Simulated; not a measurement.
Computed with DFT PBE, scalar-relativistic, plane waves, PAW. Settings: cutoff 420 eV, Γ-centred meshes spaced at most about 0.3 Å⁻¹, and about 0.25 Å⁻¹ or finer for metals (2π included), Gaussian smearing. No spin polarisation in the final relaxations.

Temperature and zero-point effects are left out.

Two relaxed structures of TlS:

A.

```cif
data_structure
_symmetry_space_group_name_H-M 'Fm-3m'
_symmetry_Int_Tables_number 225
_cell_length_a 5.8559
_cell_length_b 5.8559
_cell_length_c 5.8559
_cell_angle_alpha 90.000
_cell_angle_beta 90.000
_cell_angle_gamma 90.000
_cell_volume 200.81
loop_
_atom_site_label
_atom_site_type_symbol
_atom_site_symmetry_multiplicity
_atom_site_Wyckoff_symbol
_atom_site_fract_x
_atom_site_fract_y
_atom_site_fract_z
_atom_site_occupancy
Tl1 Tl 4 a 0.00000 0.00000 0.00000 1
S1 S 4 b 0.50000 0.00000 0.00000 1
```

B.

```cif
data_structure
_symmetry_space_group_name_H-M 'P6/mmm'
_symmetry_Int_Tables_number 191
_cell_length_a 6.3693
_cell_length_b 6.3693
_cell_length_c 4.9922
_cell_angle_alpha 90.000
_cell_angle_beta 90.000
_cell_angle_gamma 120.000
_cell_volume 175.39
loop_
_atom_site_label
_atom_site_type_symbol
_atom_site_symmetry_multiplicity
_atom_site_Wyckoff_symbol
_atom_site_fract_x
_atom_site_fract_y
_atom_site_fract_z
_atom_site_occupancy
Tl1 Tl 1 a 0.00000 0.00000 0.00000 1
S1 S 1 b 0.00000 0.00000 0.50000 1
```

Problem. Which is lower in energy, and by how much?

Solution. A is lower, by 0.46 eV/atom. A has the rock salt type, space group Fm-3m (No. 225), 25.1 Å³/atom and no gap on its mesh; B has space group P6/mmm (No. 191), 87.7 Å³/atom and no gap. Counting S atoms around Tl (those within 1.25 times the shortest such distance or 1.15 times the sum of covalent radii), A has Tl 6 and B has Tl 2. In A, Tl is surrounded by 6 S at 2.93 Å; around S lie 6 Tl at 2.93 Å. In B, around Tl lie 2 S at 2.50 Å; around S lie 2 Tl at 2.50 Å. Both come from invented guesses. The part of the Crystallography Open Database at hand lists TlS in space group No. 140, which no cell shown has.

No dispersion correction is applied, so the spacing and binding between layers, chains or molecules are poorly described (P6/mmm), and this can change margins and order among such cells. Spin–orbit coupling, which can matter for Tl, is left out. In Fm-3m, P6/mmm an odd number of electrons in the primitive cell allows no gap without spin; a larger cell or a magnetic state could open one. A magnetic state wasn't ruled out in cells without spin, among them P6/mmm. Cells relaxed within their symmetry can be saddle points.

Time and hardware: of two of the runs behind this (PBE cell relaxation; inputs of 2 atoms), the shorter took 22 s of wall time and the longer 42 s, on one thread of Arm Neoverse V1. Launch command: `dft run input.yaml --threads 1 --pin off --max-ram 2560MiB --backend cpu --events-out ev --progress --plain --runs-dir out`. The hosts were shared, and the program was a development build.
